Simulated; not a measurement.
What strain does to NaScO2 (ordering on rocksalt)

NaScO2, ordered on the rocksalt lattice (R-3m) with 4 atoms a cell, relaxed with r2SCAN in a plane-wave code. It is trigonal, R-3m (No. 166); conventional cell a = 3.156 Å, c = 16.187 Å, 11.64 Å³ an atom. Around Na lie 6 O at 2.42 Å; around Sc lie 6 O at 2.13 Å; around O lie 3 Sc at 2.13 Å and 3 Na at 2.42 Å.

The axes x, y and z are those of this cell:
```yaml
crystal:
  lattice:
    - [1.57818, 0.91116, 5.39573]
    - [-1.57818, 0.91116, 5.39573]
    - [0.00000, -1.82232, 5.39573]
  atoms:
    - { symbol: Na, position: [0.00000, 0.00000, 0.00000] }
    - { symbol: Sc, position: [0.50000, 0.50000, 0.50000] }
    - { symbol: O, position: [0.23485, 0.23485, 0.23485] }
    - { symbol: O, position: [0.76515, 0.76515, 0.76515] }
```

Unstrained: PBE gives an indirect gap of 4.065 eV, from Γ to F; the least direct gap is 4.729 eV at F. r2SCAN gives an indirect gap of 4.591 eV, from Γ to F; the least direct gap is 5.261 eV at k = (0.100, -1/2, -1/2). HSE06 gives an indirect gap of 5.829 eV, from Γ to F; the least direct gap is 6.554 eV at F. Meshes: PBE 10×10×10, r2SCAN 10×10×10, HSE06 6×6×6. Strains are changes of length per length, and xy shears are angles. After each strain the atoms were relaxed again with r2SCAN within the symmetry that the strain leaves, so tilts or polar shifts that break it weren't tested; points keep the names that they have in the unstrained zone. Simulation only: spin-unpolarised, and no claim that this is the phase found in nature.

Changes of the least gap in eV (an overlap counts as a negative gap):
```
                                                      strain  volume change (%)  space group     PBE  r2SCAN   HSE06  energy rise, r2SCAN (meV/atom)
                 xy shear, engineering strain (angle) +1.5 %                0.0          P-1  -0.032  -0.031  -0.031                             0.9
epitaxial -2.5 % in the xy plane, free normal strain +1.13 %               -3.9         R-3m  -0.093  -0.089  -0.096                            16.3
epitaxial -3.0 % in the xy plane, free normal strain +1.36 %               -4.6         R-3m  -0.120  -0.116  -0.125                            23.7
                            isotropic -0.5 % on every length               -1.5         R-3m  -0.003  -0.001  -0.002                             1.0
```

Xy shear, engineering strain (angle) +1.5 %. HSE06: the gap goes from 5.829 to 5.798 eV (-0.031 eV); with r2SCAN the top three valence levels at Γ, grouped 2+1 from the top over 273 meV, become 1+1+1 over 303 meV. Stress change with r2SCAN, compression positive: xx +0.01, yy +0.04, zz +0.02, xy -1.62, xz +0.02 GPa.

Epitaxial -2.5 % in the xy plane, free normal strain +1.13 %. HSE06: the gap goes from 5.829 to 5.733 eV (-0.096 eV); with r2SCAN the top three valence levels at Γ, grouped 2+1 from the top over 273 meV, become 2+1 over 450 meV. Stress change with r2SCAN, compression positive: xx +9.31, yy +9.31, zz 0.00 GPa.

Epitaxial -3.0 % in the xy plane, free normal strain +1.36 %. HSE06: the gap goes from 5.829 to 5.704 eV (-0.125 eV); with r2SCAN the top three valence levels at Γ, grouped 2+1 from the top over 273 meV, become 2+1 over 489 meV. Stress change with r2SCAN, compression positive: xx +11.37, yy +11.37, zz +0.01 GPa.

Isotropic -0.5 % on every length. HSE06: the gap goes from 5.829 to 5.827 eV (-0.002 eV). Stress change with r2SCAN, compression positive: xx +2.08, yy +2.08, zz +1.39 GPa. For HSE06, dE_g/d ln V = 0.1 eV over this step.

Where an edge lies off the special points, it is a point of the mesh or the k point where a search put PBE's edge or least direct gap, reused for the other functionals, whose own edges may lie a little apart.

Coordinates of k points refer to the reciprocal vectors of the primitive cell of the runs.

The splittings at Γ are without spin-orbit coupling, which regroups them where it is of like size or larger.

Wall times with 4 atoms in the input: PBE single point (5 runs), 3 to 9.6 s each; r2SCAN single point (5 runs), 5.3 to 25 s each; HSE06 single point (5 runs), 1.7 to 2.5 min each. They ran on 2 threads of Intel Xeon Platinum 8488C (Sapphire Rapids). Launch command: `dft run input.yaml --threads 2 --pin off --max-ram 2211MiB --backend cpu --events-out ev --progress --plain --runs-dir out`. This isn't a like-for-like benchmark. The hosts were shared with other jobs. The program was a development build.
